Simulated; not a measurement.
The calculation used DFT PBE, scalar-relativistic, plane waves, PAW. Each cell gets a short relaxation within its symmetry: 420 eV, a coarse mesh through Γ, smearing of 0.15 eV, at most 16 steps to 0.08 eV/Å and 0.8 GPa. Magnetic atoms start with parallel moments. Energies are free energies per atom, good to about 0.1 eV/atom between metallic cells, end volumes are rough, and groups of ends are read at 0.1 Å.

Two trial cells of NiF₄, not yet relaxed:

A.

```xyz
5
Lattice="3.7476 0.0000 0.0000 0.0000 3.7476 0.0000 0.0000 0.0000 3.7476" Properties=species:S:1:pos:R:3 pbc="T T T"
Ni    0.0000    0.0000    0.0000
F     1.8738    1.8738    1.8738
F     0.0000    1.8738    1.8738
F     1.8738    0.0000    1.8738
F     1.8738    1.8738    0.0000
```

B.

```xyz
5
Lattice="3.0168 0.0000 0.0000 -1.5084 2.6126 0.0000 0.0000 0.0000 6.9494" Properties=species:S:1:pos:R:3 pbc="T T T"
Ni    0.0000    0.0000    0.0000
F     0.0000    1.7418    5.9820
F     1.5084    0.8709    5.9820
F     1.5084    0.8709    0.9674
F     0.0000    1.7418    0.9674
```

Question: Which is lower as given, and which after relaxing?

Answer: As given, A is lower by 1.05 eV/atom. Relaxed, B is lower by 0.43 eV/atom, so the order turns round. A goes from Pm-3m at 10.5 Å³/atom to Pm-3m at 11.9 Å³/atom and gains 0.05 eV/atom. B goes from P6/mmm at 11.0 Å³/atom to P6/mmm at 13.1 Å³/atom and gains 1.52 eV/atom. The closest pair in A goes from F–F at 1.87 Å to F–F at 1.95 Å. The closest pair in B goes from F–F at 1.74 Å to F–F at 2.10 Å. At the end: counting F atoms around Ni (those within 1.25 times the shortest such distance or 1.15 times the sum of covalent radii; a plus sign parts nearer from farther groups; the shortest distance is added where it is long for a bond), A has Ni 12+8 from 2.8 Å and B has Ni 12 from 2.4 Å. The lowest end among all the guesses of this search lies 1.02 eV/atom under the better of the two.

No dispersion correction is applied, so the spacing and binding between layers, chains or molecules are poorly described (P6/mmm), and this can change margins and order among such cells. No Hubbard U is applied to the 3d shell of Ni. Other magnetic orders may lie lower.

Of two of the runs behind this (PBE cell relaxation; inputs of 5 atoms), the shorter took 10 s of wall time and the longer 51 s, on one thread of Arm Neoverse V1. Launch command: `dft run input.yaml --threads 1 --pin off --max-ram 2560MiB --backend cpu --events-out ev --progress --plain --runs-dir out`. The hosts were shared, and the program was a development build.
